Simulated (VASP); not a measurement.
# CdO (Pm-3m) in VASP: notebook, part 2 of 2

VASP 6.6.1. The steps go on from the part before.

### Step 3. Relaxation of cell and atoms, PBE, target pressure 0.0001 GPa, at which the enthalpy is minimised

This run uses another cell than the first one, of 12.71 Å³/atom, 1.111 times its volume.

The input, INCAR:

```
SYSTEM = CdO
PREC = Accurate
ENCUT = 520
EDIFF = 1E-7
ISMEAR = 0
SIGMA = 0.1
LREAL = .False.
LASPH = .True.
NELM = 80
ALGO = Normal
ISIF = 3
LWAVE = .False.
LCHARG = .False.
GGA = PE
IBRION = 2
NSW = 80
EDIFFG = -0.002
PSTRESS = 0.001
```

The input, KPOINTS:

```
Automatic mesh
0
Gamma
  4 4 4
  0 0 0
```

The input, POSCAR:

```
CdO                                     
1.0
    2.9406673627     -0.0000000000      0.0000000000
   -0.0000000000      2.9406673627     -0.0000000000
    0.0000000000     -0.0000000000      2.9406673627
  Cd              O             
     1     1
Direct
     0.0000000000000000    0.0000000000000000    0.0000000000000000
     0.5000000000000000    0.5000000000000000    0.5000000000000000
```

Potentials or basis: VASP PAW PBE potentials, release 64 (Cd, O).

Run with:

```bash
cat potpaw_PBE.64/Cd/POTCAR potpaw_PBE.64/O/POTCAR > POTCAR
mpirun -np 1 vasp_std > vasp.out
```

OUTCAR:

```text
SYSTEM = CdO
   PREC = Accurate
   ENCUT = 520
   EDIFF = 1E-7
   ISMEAR = 0
   LREAL = .False.
   LASPH = .True.
   NELM = 80
   ISIF = 3
   GGA = PE
   IBRION = 2
   NSW = 80
   EDIFFG = -0.002
   PSTRESS = 0.001

 ion  position               nearest neighbor table
   1  0.000  0.000  0.000-   2 2.55   2 2.55   2 2.55   2 2.55   2 2.55   2 2.55   2 2.55   2 2.55

   2  0.500  0.500  0.500-   1 2.55   1 2.55   1 2.55   1 2.55   1 2.55   1 2.55   1 2.55   1 2.55

  LATTYP: Found a simple cubic cell.
 ALAT       =     2.9406673627

  Lattice vectors:

 A1 = (   2.9406673627,   0.0000000000,   0.0000000000)
 A2 = (   0.0000000000,   2.9406673627,   0.0000000000)
 A3 = (   0.0000000000,   0.0000000000,   2.9406673627)

Analysis of symmetry for initial positions (statically):
=====================================================================
 Subroutine PRICEL returns:
 Original cell was already a primitive cell.

 Routine SETGRP: Setting up the symmetry group for a
 simple cubic supercell.

 Subroutine GETGRP returns: Found 48 space group operations
 (whereof 48 operations were pure point group operations)
 out of a pool of 48 trial point group operations.

[... 140 lines left out ...]

 number of electron      17.9999993 magnetization

 Free energy of the ion-electron system (eV)
  ---------------------------------------------------
  ext. energy  EPLUGINS =         0.00000000
  ---------------------------------------------------
  free energy    TOTEN  =        -6.90277788 eV

  energy without entropy =       -6.89938590  energy(sigma->0) =       -6.90108189

------------------------ aborting loop because EDIFF is reached ----------------------------------------

  FORCE on cell =-STRESS in cart. coord.  units (eV):
  Direction    XX          YY          ZZ          XY          YZ          ZX
  --------------------------------------------------------------------------------------
  -------------------------------------------------------------------------------------
  Total        0.0433015      0.0433015      0.0433015      0.0000000      0.0000000      0.0000000
  in kB        2.7281969      2.7281969      2.7281969      0.0000000      0.0000000      0.0000000
  external PRESSURE =       2.7271969 kB  Pullay stress =       0.0010000 kB
[... 63 lines left out ...]
--------------------------------------- Ionic step        3  -------------------------------------------

 number of electron      17.9999994 magnetization

 Free energy of the ion-electron system (eV)
  ---------------------------------------------------
  ext. energy  EPLUGINS =         0.00000000
  ---------------------------------------------------
  free energy    TOTEN  =        -6.90282085 eV

  energy without entropy =       -6.89942489  energy(sigma->0) =       -6.90112287

 E-fermi :   2.3918     XC(G=0): -11.9436

 val. band max:        2.3225831796   @ k =   0.5000   0.0000   0.0000
 cond. band min:       3.8338181042   @ k =   0.2500   0.0000   0.0000
 fundamental gap:      1.5112349246
 Fermi energy:         2.3917655502

 k-point     1 :       0.0000    0.0000    0.0000
  band No.  band energies     occupation
      1     -14.7859      2.00000
      2      -5.9034      2.00000
      3      -5.9034      2.00000
      4      -4.3965      2.00000
      5      -4.3965      2.00000
      6      -4.3965      2.00000
      7       0.6710      2.00000
      8       1.3262      2.00000
      9       1.3262      2.00000
     10       1.3262      2.00000
     11      16.3188      0.00000
     12      16.3188      0.00000
     13      17.9994      0.00000
[... 175 lines left out ...]
  energy  without entropy=       -6.8994248885  energy(sigma->0) =       -6.90112287

  enthalpy is  TOTEN    =        -6.9028049485 eV   P V=        0.0000159039

 reached required accuracy - stopping structural energy minimisation
```

CONTCAR:

```text
CdO
   1.00000000000000
     2.9426442848698215    0.0000000000000000    0.0000000000000000
     0.0000000000000000    2.9426442848698215   -0.0000000000000000
     0.0000000000000000    0.0000000000000000    2.9426442848698215
  Cd              O
     1     1
Direct
     0.0000000000000000    0.0000000000000000    0.0000000000000000
     0.5000000000000000    0.5000000000000000    0.5000000000000000

  0.00000000E+00  0.00000000E+00  0.00000000E+00
  0.00000000E+00  0.00000000E+00  0.00000000E+00
```

It took 11 s on 1 thread of AMD EPYC 7R13 (Zen 3), shared host; peak memory 0.11 GiB.

Results:

| Quantity | Value |
| --- | --- |
| Free energy | -6.9028 eV |
| Relaxed volume | 12.74 Å³/atom |
| Relaxed cell | a = 2.943 Å, b = 2.943 Å, c = 2.943 Å, α = 90.00°, β = 90.00°, γ = 90.00° |
| Space group after relaxing (to 0.05 Å) | Pm-3m (No. 221) |
| Energy change on relaxing (the enthalpy is what falls) | -0.0 meV/atom |
| Ionic steps | 3 |
| Pressure after relaxing | 0.0 GPa |
| Band gap on the k mesh | none (metal or under the smearing width) |

Final structure:
```xyz
2
Lattice="2.9426 0.0000 0.0000 0.0000 2.9426 0.0000 0.0000 0.0000 2.9426" Properties=species:S:1:pos:R:3 pbc="T T T"
Cd    0.0000    0.0000    0.0000
O     1.4713    1.4713    1.4713
```

Caveat: the k mesh is coarse (spacing up to 0.53 Å⁻¹), so the values aren't converged; the cell is relaxed towards a set pressure, so the enthalpy falls and the energy may rise.

### Step 4. Relaxation of cell and atoms, PBE, target pressure 150 GPa, at which the enthalpy is minimised

This run uses another cell than the first one, of 8.89 Å³/atom, 0.777 times its volume.

INCAR, as its differences from that of step 3:

```diff
@@ -17,2 +17,2 @@
 EDIFFG = -0.002
-PSTRESS = 0.001
+PSTRESS = 1500
```

KPOINTS is that of step 3.

The input, POSCAR:

```
CdO                                     
1.0
    2.6098007290      0.0000000000      0.0000000000
    0.0000000000      2.6098007290      0.0000000000
    0.0000000000      0.0000000000      2.6098007290
  Cd              O             
     1     1
Direct
     0.0000000000000000    0.0000000000000000    0.0000000000000000
     0.5000000000000000    0.5000000000000000    0.5000000000000000
```

Run with:

```bash
cat potpaw_PBE.64/Cd/POTCAR potpaw_PBE.64/O/POTCAR > POTCAR
mpirun -np 1 vasp_std > vasp.out
```

It took 13 s on 1 thread of AMD EPYC 7R13 (Zen 3), shared host; peak memory 0.1 GiB.

It converged, with:

- Free energy: -4.1565 eV
- Relaxed volume: 8.37 Å³/atom
- Relaxed cell: a = 2.558 Å, b = 2.558 Å, c = 2.558 Å, α = 90.00°, β = 90.00°, γ = 90.00°
- Space group after relaxing (to 0.05 Å): Pm-3m (No. 221)
- Energy change on relaxing (the enthalpy is what falls): +418.2 meV/atom
- Ionic steps: 5
- Pressure after relaxing: 150.0 GPa
- Band gap on the k mesh: 0.35 eV, indirect (least direct gap 2.77 eV)

Step by step:
```
step  energy change (eV)  largest force (eV/Å)  pressure (GPa)  volume (Å³)
   1              0.0000                0.0000          112.51        17.78
   2              7.3440                0.0000          457.00        12.94
   3              0.7198                0.0000          144.63        16.87
   4              0.8069                0.0000          148.65        16.78
   5              0.8364                0.0000          150.01        16.75
```

Final structure:
```cif
data_structure
_symmetry_space_group_name_H-M 'P 1'
_symmetry_Int_Tables_number 1
_cell_length_a 2.5584
_cell_length_b 2.5584
_cell_length_c 2.5584
_cell_angle_alpha 90.000
_cell_angle_beta 90.000
_cell_angle_gamma 90.000
_cell_volume 16.75
loop_
_atom_site_label
_atom_site_type_symbol
_atom_site_fract_x
_atom_site_fract_y
_atom_site_fract_z
_atom_site_occupancy
Cd1 Cd 0.00000 0.00000 0.00000 1
O1 O 0.50000 0.50000 0.50000 1
```

Levels at points of the mesh, in eV from the valence-band top:
```
           k point  band 5  band 6  band 7  band 8  band 9  band 10  band 11  band 12  band 13
(0.00, 0.00, 0.00)   -6.94   -6.94   -2.42   -2.42   -2.42     0.35    16.66    16.66    21.57
(0.50, 0.00, 0.00)   -8.82   -6.81   -4.80    0.00    0.00     6.31     8.91    14.88    17.99
(0.50, 0.50, 0.00)   -7.22   -6.69   -6.69   -6.04   -1.28     5.42    11.96    11.96    18.16
(0.50, 0.50, 0.50)   -5.97   -5.97   -0.60   -0.60   -0.60     6.27     6.27     6.27    15.59
```

Caveat: the k mesh is coarse (spacing up to 0.60 Å⁻¹), so the values aren't converged; the cell is relaxed towards a set pressure, so the enthalpy falls and the energy may rise.

### Step 5. Relaxation of cell and atoms, PBE, target pressure 150 GPa, at which the enthalpy is minimised

This run uses another cell than the first one, of 8.37 Å³/atom, 0.732 times its volume.

INCAR is that of step 4.

KPOINTS is that of step 4.

The input, POSCAR:

```
CdO                                     
1.0
    2.5584342249      0.0000000000      0.0000000000
    0.0000000000      2.5584342249      0.0000000000
    0.0000000000      0.0000000000      2.5584342249
  Cd              O             
     1     1
Direct
     0.0000000000000000    0.0000000000000000    0.0000000000000000
     0.5000000000000000    0.5000000000000000    0.5000000000000000
```

Run with:

```bash
cat potpaw_PBE.64/Cd/POTCAR potpaw_PBE.64/O/POTCAR > POTCAR
mpirun -np 1 vasp_std > vasp.out
```

Wall time 3.3 s (1 thread of AMD EPYC 7R13 (Zen 3), shared host); peak memory 0.09 GiB.

Results (log left out):

```yaml
Free_energy: -4.1547 eV
Pressure_after_relaxing: 150.0 GPa
Band_gap_on_the_k_mesh: 0.35 eV, indirect (least direct gap 2.77 eV)
```

Final structure:
```
Cd O
1.0
     2.55843    0.00000    0.00000
     0.00000    2.55843    0.00000
     0.00000    0.00000    2.55843
Cd O
1 1
Direct
  0.00000 0.00000 0.00000
  0.50000 0.50000 0.50000
```

Levels at points of the mesh, in eV from the valence-band top:
```
           k point  band 6  band 7  band 8  band 9  band 10  band 11  band 12  band 13
(0.00, 0.00, 0.00)   -6.94   -2.42   -2.42   -2.42     0.35    16.65    16.65    21.57
(0.50, 0.00, 0.00)   -6.81   -4.80    0.00    0.00     6.31     8.91    14.88    17.99
(0.50, 0.50, 0.00)   -6.69   -6.69   -6.04   -1.28     5.42    11.96    11.96    18.16
(0.50, 0.50, 0.50)   -5.97   -0.60   -0.60   -0.60     6.27     6.27     6.27    15.59
```

Caveat: the k mesh is coarse (spacing up to 0.61 Å⁻¹), so the values aren't converged; the relaxation stopped at its first step, so nothing moved; the cell is relaxed towards a set pressure, so the enthalpy falls and the energy may rise. A k mesh can miss the band edges.
